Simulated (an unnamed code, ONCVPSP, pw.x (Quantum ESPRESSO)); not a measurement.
**Cu: does the ONCV potential hold in the solid?**

| Property | Result |
| --- | --- |
| Element | copper (Cu) |
| Generator | ONCVPSP 4.0.1.1 (patched build) |
| Type | optimised norm-conserving Vanderbilt (ONCV) |
| Functional | PBE |
| Relativity | scalar-relativistic |
| Frozen core | [Ar] |
| Valence charge | 11 |
| Reference configuration | 3d10 4s0.5 (charge +0.5) |
| Partial waves | 4s: rc 2.05 bohr, ncon 3, nbas 7, qcut 3.5 1/bohr, 2 projectors, debl 3.5 Ha; p scattering state at 0.3 Ha: rc 2.10 bohr, ncon 3, nbas 8, qcut 3.9 1/bohr, 2 projectors, debl 3.8 Ha; 3d: rc 1.30 bohr, ncon 4, nbas 8, qcut 10.9 1/bohr, 2 projectors, debl 2.2 Ha; f scattering state at 0.26 Ha: rc 1.75 bohr, ncon 5, nbas 8, qcut 6.8 1/bohr, 2 projectors, debl 0.7 Ha |
| Local potential | polynomial inside 1.05 bohr (lpopt 5, dvloc0 -1 Ha) |
| Core correction | Teter function, fcfact 3, rcfact 1.25 |

In the p channel the program set the typed energies aside and used 0.050, 3.850 Ha.

Atomic tests: cutoffs needed: 52 Ha and 59 Ha (the cutoffs (Ha) at which the residual kinetic energy of the hardest occupied pseudo-wave falls to 1 and 0.1 mHa per electron); ghost test: no bound ghost flagged; GHOST(+) flagged for s at 1.62 eV, p at 124.9 eV; configuration tests: 2 of 4 tests not solved or not reliable.

Crystal test: bcc Cu in pw.x 7.5, no spin, 16³ k-points, Fermi–Dirac smearing 0.01 Ry, cutoffs 140/560 Ry. The lattice is a test structure that the element need not adopt, and mesh and smearing are coarse.

pw.x input:

```
&control
  calculation='scf', prefix='x', pseudo_dir='./', outdir='./tmp', tstress=.true., disk_io='none'
/
&system
  ibrav=0, nat=1, ntyp=1, ecutwfc=140, ecutrho=560, nbnd=13,
  occupations='smearing', smearing='fd', degauss=0.01
/
&electrons
  conv_thr=1e-09, mixing_beta=0.4, electron_maxstep=70
/
ATOMIC_SPECIES
Cu 1.0 Cu.UPF
CELL_PARAMETERS angstrom
  -1.44301036 1.44301036 1.44301036
  1.44301036 -1.44301036 1.44301036
  1.44301036 1.44301036 -1.44301036
ATOMIC_POSITIONS crystal
Cu 0.0000 0.0000 0.0000
K_POINTS automatic
16 16 16 0 0 0
```

```bash
pw.x < Cu.scf.in > Cu.scf.out
```

Q: How does the run end?

A: It converges; the pressure is -2.11 GPa against -0.10 GPa from all-electron LAPW. The generator flags a localised state at positive energy (s at 2 eV). Atomic configuration tests: 2 of 4 tests not solved or not reliable. The log shows:

```
     scf convergence threshold =      1.0E-09
     Exchange-correlation= PBE
     number of k points=   145  Fermi-Dirac smearing, width (Ry)=  0.0100
     iteration #  1     ecut=   140.00 Ry     beta= 0.40
     total energy              =    -102.72608855 Ry
     estimated scf accuracy    <       3.31175173 Ry
     iteration #  2     ecut=   140.00 Ry     beta= 0.40
     total energy              =    -103.74406851 Ry
     estimated scf accuracy    <       0.85123968 Ry
     iteration #  3     ecut=   140.00 Ry     beta= 0.40
     total energy              =    -103.83380846 Ry
     estimated scf accuracy    <       0.02266481 Ry
     iteration #  4     ecut=   140.00 Ry     beta= 0.40
     total energy              =    -103.84093994 Ry
     estimated scf accuracy    <       0.01484973 Ry
     [... 10 iterations left out ...]
     iteration # 15     ecut=   140.00 Ry     beta= 0.40
     total energy              =    -103.84403838 Ry
     estimated scf accuracy    <       0.00000013 Ry
     iteration # 16     ecut=   140.00 Ry     beta= 0.40
     total energy              =    -103.84403818 Ry
     estimated scf accuracy    <       0.00000047 Ry
     iteration # 17     ecut=   140.00 Ry     beta= 0.40
     total energy              =    -103.84403826 Ry
     estimated scf accuracy    <          4.6E-09 Ry
     iteration # 18     ecut=   140.00 Ry     beta= 0.40
     the Fermi energy is    12.6046 ev
!    total energy              =    -103.84403826 Ry
     estimated scf accuracy    <          1.7E-10 Ry
     smearing contrib. (-TS)   =      -0.00166076 Ry
     The total energy is F=E-TS. E is the sum of the following terms:
     one-electron contribution =     -24.71018497 Ry
     hartree contribution      =      27.26703052 Ry
     xc contribution           =     -25.65769316 Ry
     ewald contribution        =     -80.74152988 Ry
     convergence has been achieved in  18 iterations
          total   stress  (Ry/bohr**3)                   (kbar)     P=      -21.09
     Message from routine punch:
     Nothing written, as per user request (disk_io='none')
```

Timing: one of the runs behind this, made with ONCVPSP, needed 3.5 s of wall time on one thread of AMD EPYC 9R45. Command: `oncvpsp.x < Cu.dat > Cu.out`. The machine was shared with other jobs, which can slow a run.
